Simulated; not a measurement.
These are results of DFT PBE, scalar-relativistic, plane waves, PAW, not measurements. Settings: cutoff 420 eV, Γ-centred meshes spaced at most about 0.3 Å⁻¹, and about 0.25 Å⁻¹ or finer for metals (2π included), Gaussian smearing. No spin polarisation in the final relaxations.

All energies are static (0 K, no zero-point motion).

Compare these two cells of Ta2Si, each relaxed at this level.

A.

```xyz
3
Lattice="0.0000 3.0232 3.0232 3.0232 0.0000 3.0232 3.0232 3.0232 0.0000" Properties=species:S:1:pos:R:3 pbc="T T T"
Ta    1.5116    1.5116    1.5116
Ta    4.5348    4.5348    4.5348
Si    3.0232    3.0232    3.0232
```

B.

```xyz
3
Lattice="4.6482 0.0000 0.0000 -2.3241 4.0255 0.0000 0.0000 0.0000 2.7311" Properties=species:S:1:pos:R:3 pbc="T T T"
Ta    0.0000    2.6837    1.3656
Ta    2.3241    1.3418    1.3656
Si    0.0000    0.0000    0.0000
```

Question: Which would you expect to be lower, and how large is the difference?

Answer: A is lower, by 297 meV/atom. A has the anti-fluorite type, space group Fm-3m (No. 225), 18.4 Å³/atom and no gap on its mesh; B has space group P6/mmm (No. 191), 17.0 Å³/atom and no gap. Counting Si atoms around Ta (those within 1.25 times the shortest such distance or 1.15 times the sum of covalent radii), A has Ta 4 and B has Ta 6. The lower one is the more open, so pressure narrows the difference. Even the lower one lies +0.07 eV/atom against the reference forms of the elements (uncorrected), so neither is stable at this level. Both come from invented guesses. A third cell relaxed alike, in P6_3/mmc, lies 186 meV/atom below the lower of the two.

Spin–orbit coupling, which can matter for Ta, is left out. Cells relaxed within their symmetry can be saddle points.

Cost: 3 of the runs behind this (PBE cell relaxation; inputs of 3 to 6 atoms) needed 28 to 36 s of wall time each, on one thread of Intel Xeon 6975P-C (Granite Rapids). Launch command: `dft run input.yaml --threads 1 --pin off --max-ram 2560MiB --backend cpu --events-out ev --progress --plain --runs-dir out`. The hosts were shared, so the times are rough. The program was a development build.
